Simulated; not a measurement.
Input

```yaml
crystal:
  lattice:
    - [4.1824796472, 0.0, 0.0]
    - [-2.0912398236, 3.6221336253, 0.0]
    - [0.0, 0.0, 2.6291509375]
  atoms:
    - { symbol: Ru, position: [0.0, 0.0, 0.0] }
    - { symbol: Ru, position: [0.3333333333, 0.6666666667, 0.5] }
    - { symbol: Ru, position: [0.6666666667, 0.3333333333, 0.5] }
hamiltonian:
  xc: r2scan
  pseudopotentials:
    kind: paw
    paw:
      Ru: "pseudopotentials/Ru.paw"
basis:
  ecutwfc: 500
  fft_grid_basis: typed
kpoints:
  mp_grid: { grid: [10, 10, 13], shift: [0, 0, 0] }
magnetization:
  spin_polarized: false
scf:
  occupations: { method: fermi_dirac, width: 0.1 }
  lower_state_search: "off"
output:
  stress: true
```

and its output:

```
Engine: dft, x86_64-unknown-linux-gnu
Pseudopotentials: kind: paw
Pseudopotential: Ru, paw, valence charge 16, recommended cutoff 500 eV (meta_gga) 
Functional definition: r2SCAN
  parameter k0 = 0.174
  parameter k1 = 0.065
  parameter a1 = 4.9479
  exchange = r2scan_x(k0 = k0, k1 = k1, a1 = a1)
  correlation = r2scan_c
Crystal: 3 atoms, lattice volume = 39.830 Å³
Basis set: ecut = 500 eV, 1011 PW (Γ), exchange–correlation on 128×128×80 points (64 copies of the dense FFT grid, shifted against one another)
Bands: 29, of which v1, the nominal top of the filled ones, is band 24 counted from 1 (23 counted from 0)
Symmetry: 24 space group operations
Space group: P6/mmm (ITA 191), of the structure as read, at distance tolerance 3.4e-5 Å
k-points: 98 of 1300
Non-local potential: Ru, projectors of the file, l = 0: 3, l = 1: 2, l = 2: 2, l = 3: 1
PAW form: soft (Blöchl's): semilocal exchange-correlation on the pseudo side does not see the compensation charge
PAW frozen core: Ru, regenerated for the run's functional (the file was generated under x = pbe(κ = 0.804, μ = 0.2195149727645171), c = pbe(β = 0.06672455060314922))
PAW one-centre angular grid: Ru, 590 points (default); XC on 160 Gauss nodes
Initial density: superposition of atomic densities (neutral atoms: chi_scale 0, normalization atom), corrected by the library's trained network
Initial wavefunctions: pseudopotential atomic-orbital guess
Functional: x = r2scan, c = r2scan; τ floored in thin density (d = 2e-4 eV/Å³)
SCF iter   1: F=-17671.286709 eV  HF=-17671.263802 eV  |F-HF|=2.29e-2  |Δ(HF+E_count)|=         —  Δρ=1.31e-2  dr2=2.58e-2  dr2_τ=2.58e-2  ethr=1.77e-3  ⟨swp⟩=5.1  Hψ=10718  notcnv=0
SCF iter   2: F=-17671.294345 eV  HF=-17671.293600 eV  |F-HF|=7.44e-4  |Δ(HF+E_count)|=   2.98e-2  Δρ=7.42e-3  dr2=8.49e-3  dr2_τ=8.79e-4  ethr=5.36e-5  ⟨swp⟩=2.0  Hψ=6471  notcnv=0
SCF iter   3: F=-17671.205103 eV  HF=-17671.305857 eV  |F-HF|=1.01e-1  |Δ(HF+E_count)|=   1.23e-2  Δρ=1.17e-2  dr2=1.10e-1  dr2_τ=6.44e-3  ethr=1.77e-5  ⟨swp⟩=2.7  Hψ=6341  notcnv=0  recentre
SCF iter   4: F=-17671.296942 eV  HF=-17671.297509 eV  |F-HF|=5.67e-4  |Δ(HF+E_count)|=   8.35e-3  Δρ=1.87e-3  dr2=1.27e-3  dr2_τ=1.24e-4  ethr=1.77e-5  ⟨swp⟩=2.0  Hψ=4461  notcnv=0
SCF iter   5: F=-17671.297864 eV  HF=-17671.297822 eV  |F-HF|=4.24e-5  |Δ(HF+E_count)|=   3.13e-4  Δρ=5.32e-4  dr2=5.24e-5  dr2_τ=4.81e-6  ethr=2.65e-6  ⟨swp⟩=2.4  Hψ=4337  notcnv=0
SCF iter   6: F=-17671.297894 eV  HF=-17671.297893 eV  |F-HF|=1.39e-6  |Δ(HF+E_count)|=   7.13e-5  Δρ=7.75e-5  dr2=1.17e-6  dr2_τ=1.53e-7  ethr=1.09e-7  ⟨swp⟩=2.1  Hψ=4441  notcnv=0
SCF iter   7: F=-17671.297895 eV  HF=-17671.297895 eV  |F-HF|=5.92e-8  |Δ(HF+E_count)|=   2.04e-6  Δρ=2.35e-5  dr2=2.18e-7  dr2_τ=1.72e-8  ethr=2.43e-9  ⟨swp⟩=2.0  Hψ=5127  notcnv=0
SCF iter   8: F=-17671.297895 eV  HF=-17671.297895 eV  |F-HF|=5.36e-9  |Δ(HF+E_count)|=   9.29e-8  Δρ=4.49e-6  dr2=5.51e-9  dr2_τ=5.51e-10  ethr=2.08e-10  ⟨swp⟩=4.0  Hψ=9266  notcnv=0
SCF 1 converged in 8 iterations: F = -17671.297895 eV  dr2 = 5.51e-9
SCF converged after 8 iterations
Free energy (F): -17671.297895 eV
Harris-Foulkes:  -17671.297895 eV  (|F-HF|=5.36e-9)
Internal energy: -17671.196965 eV  (E = F + TS)
E sigma→0 (E₀):  -17671.247430 eV
Entropy (-TS):   -0.100931 eV (-33.644 meV/atom)
Fermi energy:    24.256457 eV
--- Per-component energies (eV) ---
  E_band       = -177.587737
  E_kinetic    = 1548.342608
  E_local      = -3729.852603  (includes V_loc(G=0)·N_el)
  E_nonlocal   = 1030.760127
  E_hartree    = 1203.083014
  E_xc         = -554.145287
  E_vxc        = -802.813857  (∫ρ·V_xc dr)
  E_paw        = -10437.716020  (= ΣΔE_a)
  E_vpaw       = -686.636776  (= ΣTr[D̂ρ^β])
  E_aug_tail   = 0.000291  (compensation charges beyond the density's cutoff)
  E_vtau       = 56.442979  (kinetic-family band-sum trace: ∫τ·v_τ [+ j·A + Jᵃ·Aᵃ] dr)
  E_ewald      = -6730.736227
  E_core_change = -0.932867  (= ΣΔE_core)
  E_smearing   = -0.100931  (= −TS)
  E_closure    = -0.000000  (closes the sum)
  Σ components = -17671.297895   (vs F -17671.297895, Δ=0.00e0)
--- Stress (GPa, compression-positive) ---
       14.687602       0.000000       0.000000
        0.000000      14.687602       0.000000
        0.000000       0.000000      13.581582
  P = ⅓ Tr σ = 14.3189 GPa (143.189 kbar)
```

Launched by

```sh
dft run input.yaml --threads 1 --pin off --max-ram 3584MiB --backend cpu --events-out ev --progress --plain --runs-dir out
```

On 1 thread of Intel(R) Xeon(R) Platinum 8259CL CPU @ 2.50GHz (Skylake/Cascade Lake) (shared host) this took about 19 s of wall time and 19 s of CPU time.
